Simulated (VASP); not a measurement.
## Si8H: work function with PBE

The system is Si8H, a slab with vacuum.

```
Si H
1.0
     3.86690    0.00000    0.00000
    -1.93345    3.34883    0.00000
     0.00000    0.00000   29.82974
Si H
8 1
Cartesian
  0.0000 0.0000 10.5751
  1.9335 1.1163 11.3359
  1.9335 1.1163 13.7009
  0.0000 2.2326 14.4900
  0.0000 2.2326 16.8644
  0.0000 0.0000 17.6391
  0.0000 0.0000 20.0256
  1.9335 1.1163 20.6514
  0.0000 0.0000 9.0711
```

The cell was built by a generator and needn't be a form met in nature.

```json
{
 "Program": "VASP 6.6.1",
 "Task": "work function",
 "Functional": "PBE",
 "Potentials or basis": "VASP PAW PBE potentials, release 64 (Si, H)",
 "Cutoff": "520 eV",
 "k mesh": "10 × 10 × 1",
 "Occupations": "gaussian, width 0.05 eV",
 "Spin": "no spin polarisation",
 "Dipole correction": "yes",
 "Further INCAR settings": "ALGO = Normal; EDIFF = 1e-06"
}
```

- Largest force: 0.004 eV/Å
- Band gap on the k mesh: none (metal or under the smearing width)
- Work function of the upper face: 4.60 eV
- Work function of the lower face: 4.37 eV

Forces on the atoms (eV/Å):
```
Si   0.000  0.000  0.001
Si   0.000  0.000  0.003
Si   0.000  0.000  0.002
Si   0.000  0.000 -0.004
Si   0.000  0.000  0.003
Si   0.000  0.000 -0.001
Si   0.000  0.000 -0.002
Si   0.000  0.000  0.000
H    0.000  0.000 -0.003
```

Levels at points of the mesh, in eV from the Fermi level:
| k point | band 12 | band 13 | band 14 | band 15 | band 16 | band 17 | band 18 | band 19 | band 20 | band 21 |
| --- | --- | --- | --- | --- | --- | --- | --- | --- | --- | --- |
| (0.00, 0.00, 0.00) | -1.14 | -0.77 | -0.77 | -0.41 | -0.41 | 0.39 | 1.29 | 1.58 | 1.97 | 2.49 |
| (0.50, 0.00, 0.00) | -2.95 | -2.62 | -2.21 | -2.10 | -1.62 | -0.21 | 0.63 | 1.01 | 1.35 | 1.64 |

It took 66 s on 2 MPI ranks on AMD EPYC 9R45 96-Core Processor (Zen 5), on a shared host, peak memory 0.49 GiB a rank.
